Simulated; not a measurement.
Molecular dynamics on a 2×2×1 supercell (12 atoms) of MoS₂ (CdI2 type), relaxed with r2SCAN+rVV10. Forces come from PBEsol in a PAW code: a Nosé-Hoover thermostat at fixed volume, 450 K, steps of 1.5 fs. Spin polarisation is off, nuclei are classical, and the run is far too short for thermal averages. The structure comes from a prototype and may be hypothetical.

```yaml
crystal:
  lattice:
    - [6.4404749029, 0.0, 0.0]
    - [-3.2202374514, 5.5776148783, 0.0]
    - [0.0, 0.0, 5.9450268322]
  atoms:
    - { symbol: Mo, position: [0.0, 0.0, 0.0] }
    - { symbol: S, position: [0.1666666667, 0.3333333333, 0.2600310812] }
    - { symbol: S, position: [0.3333333333, 0.1666666667, 0.7399689188] }
    - { symbol: Mo, position: [0.0, 0.5, 0.0] }
    - { symbol: S, position: [0.1666666667, 0.8333333333, 0.2600310812] }
    - { symbol: S, position: [0.3333333333, 0.6666666667, 0.7399689188] }
    - { symbol: Mo, position: [0.5, 0.0, 0.0] }
    - { symbol: S, position: [0.6666666667, 0.3333333333, 0.2600310812] }
    - { symbol: S, position: [0.8333333333, 0.1666666667, 0.7399689188] }
    - { symbol: Mo, position: [0.5, 0.5, 0.0] }
    - { symbol: S, position: [0.6666666667, 0.8333333333, 0.2600310812] }
    - { symbol: S, position: [0.8333333333, 0.6666666667, 0.7399689188] }
kpoints:
  mp_grid: { grid: [3, 3, 2] }
hamiltonian:
  xc: pbesol
scf:
  occupations: { method: fermi_dirac, width: 0.039 }
md:
  ensemble: nvt_nose_hoover
  temperature: 450
  timestep: 1.5
  n_steps: 20
  initial_velocities: maxwell_boltzmann
  seed: 5093
```

Run as `dft run input.yaml --threads 4 --pin off --max-ram 3686MiB --backend cpu --events-out ev --progress --plain --runs-dir out`. Wall time 68 s on 4 threads of Intel(R) Xeon(R) Processor @ 2.50GHz (Skylake/Cascade Lake) (shared host); peak host memory 0.71 GiB.

| step | t (fs) | T (K) | free energy F from step 0 (meV/atom) | kinetic energy (meV/atom) | largest force (eV/Å) |
| --- | --- | --- | --- | --- | --- |
| 0 | 0 | 450 | 0.0 | 53.3 | 0.09 |
| 1 | 1.5 | 448 | 0.2 | 53.1 | 0.21 |
| 2 | 3 | 443 | 0.8 | 52.5 | 0.32 |
| 3 | 4.5 | 436 | 1.6 | 51.7 | 0.43 |
| 4 | 6 | 427 | 2.7 | 50.6 | 0.53 |
| 5 | 7.5 | 417 | 4.0 | 49.4 | 0.64 |
| 6 | 9 | 405 | 5.4 | 48.0 | 0.73 |
| 7 | 10.5 | 393 | 6.8 | 46.6 | 0.82 |
| 8 | 12 | 381 | 8.2 | 45.1 | 0.90 |
| 9 | 13.5 | 370 | 9.6 | 43.8 | 0.98 |
| 10 | 15 | 360 | 10.8 | 42.7 | 1.07 |
| 11 | 16.5 | 352 | 11.7 | 41.7 | 1.16 |
| 12 | 18 | 347 | 12.3 | 41.1 | 1.24 |
| 13 | 19.5 | 345 | 12.6 | 40.9 | 1.30 |
| 14 | 21 | 346 | 12.5 | 41.0 | 1.36 |
| 15 | 22.5 | 351 | 12.0 | 41.6 | 1.41 |
| 16 | 24 | 360 | 11.0 | 42.6 | 1.45 |
| 17 | 25.5 | 372 | 9.6 | 44.0 | 1.48 |
| 18 | 27 | 387 | 7.8 | 45.9 | 1.50 |
| 19 | 28.5 | 407 | 5.6 | 48.2 | 1.51 |
| 20 | 30 | 429 | 3.0 | 50.8 | 1.50 |

The temperature starts at 450 K, is lowest at step 13 (345 K, 19.5 fs) and ends at 429 K. By the last step the atoms have moved 0.11 Å in the root mean square, the drift of the whole cell taken out, 0.16 Å at most.

Positions (Å) and forces (eV/Å) at step 20:
```
Mo   0.014   0.145  -0.058    -0.050   0.415   0.714
S    0.058   1.782   1.628     0.016   0.383   0.335
S    1.562   0.944   4.353     0.738   0.266  -0.518
Mo  -1.553   2.674   0.107     0.908  -0.301  -1.159
S   -1.604   4.635   1.520    -0.013   0.238  -0.414
S   -0.112   3.698   4.387     0.911   0.161   0.687
Mo   3.183   0.062  -0.039     0.194   0.115   0.289
S    3.310   1.797   1.575    -1.067   0.108   0.089
S    4.864   1.003   4.375    -0.567  -0.471  -0.167
Mo   1.542   2.728   0.006    -0.535  -0.856  -0.531
S    1.624   4.608   1.455    -0.033   0.336  -0.196
S    3.280   3.751   4.441    -0.502  -0.394   0.870
```
